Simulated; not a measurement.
This guess for ZnSi3N is about to be relaxed.

```cif
data_structure
_symmetry_space_group_name_H-M 'R3m:H'
_symmetry_Int_Tables_number 160
_cell_length_a 5.4873
_cell_length_b 5.4873
_cell_length_c 6.7960
_cell_angle_alpha 90.000
_cell_angle_beta 90.000
_cell_angle_gamma 120.000
_cell_volume 177.22
loop_
_atom_site_label
_atom_site_type_symbol
_atom_site_symmetry_multiplicity
_atom_site_Wyckoff_symbol
_atom_site_fract_x
_atom_site_fract_y
_atom_site_fract_z
_atom_site_occupancy
Zn1 Zn 3 a 0.33333 0.66667 0.71208 1
Si1 Si 9 b 0.99399 0.49700 0.09293 1
N1 N 3 a 0.33333 0.66667 0.21748 1
```

All numbers below come from DFT PBE, scalar-relativistic, plane waves, PAW. Cutoff 420 eV, Gaussian smearing, Γ-centred meshes. Cell and atoms relax first on a coarse mesh and then on a finer one. In between, the cell is made exact in the group found at 0.06 Å. In metals the finer mesh still leaves noise of several meV/atom or more. The steps can't lower the symmetry of their start. No spin polarisation in the relaxation; trial moments died out in a coarse test.

A guess keeps its type if space group and coordination stay and the shape of the cell changes little (axis ratios within about 15 %, angles within 6°); the volume may change.

Q: Will the relaxed cell still be of the starting type?

A: It doesn't keep its type. The symmetry stays R3m (No. 160). The volume per atom grows by 22.8 %, from 11.8 to 14.5 Å³. The shortest distance goes from 1.82 Å (Si–N) to 1.81 Å (Si–N). The ratio c/a of the conventional cell changes by a factor of 0.68. Counting neighbours within 15 % of an atom's shortest distance, the start has N 3, Si 1, Zn 9 and the end N 4, Si 1, Zn 1. In detail, at the end Zn is surrounded by 1 N at 1.96 Å and 3 Si at 2.47 Å; Si is surrounded by 1 N at 1.81 Å and 1 Zn at 2.47 Å; N has 3 Si at 1.81 Å and 1 Zn at 1.96 Å.

```yaml
crystal:
  lattice:
    - [3.33613, 1.92611, 1.88219]
    - [-3.33613, 1.92611, 1.88219]
    - [0.00000, -3.85223, 1.88219]
  atoms:
    - { symbol: Zn, position: [0.03817, 0.03817, 0.03817] }
    - { symbol: Si, position: [0.18559, 0.63309, 0.63309] }
    - { symbol: Si, position: [0.63309, 0.63309, 0.18559] }
    - { symbol: Si, position: [0.63309, 0.18559, 0.63309] }
    - { symbol: N, position: [0.38506, 0.38506, 0.38506] }
```

The zero of energy is the elements' standard structures at the same level (N₂ as a molecule); no fitted shifts are applied.

Q: At what energy does it end?

A: +0.20 eV/atom. A positive value: parting into the elements would lower its energy.

The last run used a 12×12×12 mesh for its 5-atom cell and Gaussian smearing of 0.10 eV. Symmetry constrained the relaxation, so the result can be a saddle point.

Wall times with 5 atoms in the input, where recorded: PBE single point (3 runs), 5.1 to 18 s each; PBE cell relaxation (2 runs), 97 s to 2 min each. They ran on one thread of Intel Xeon at 2.7 GHz. Launch command: `dft run input.yaml --threads 1 --pin off --max-ram 2560MiB --backend cpu --events-out ev --progress --plain --runs-dir out`. Each time covers all that its run computed. The hosts were shared with other jobs. The program was a development build.
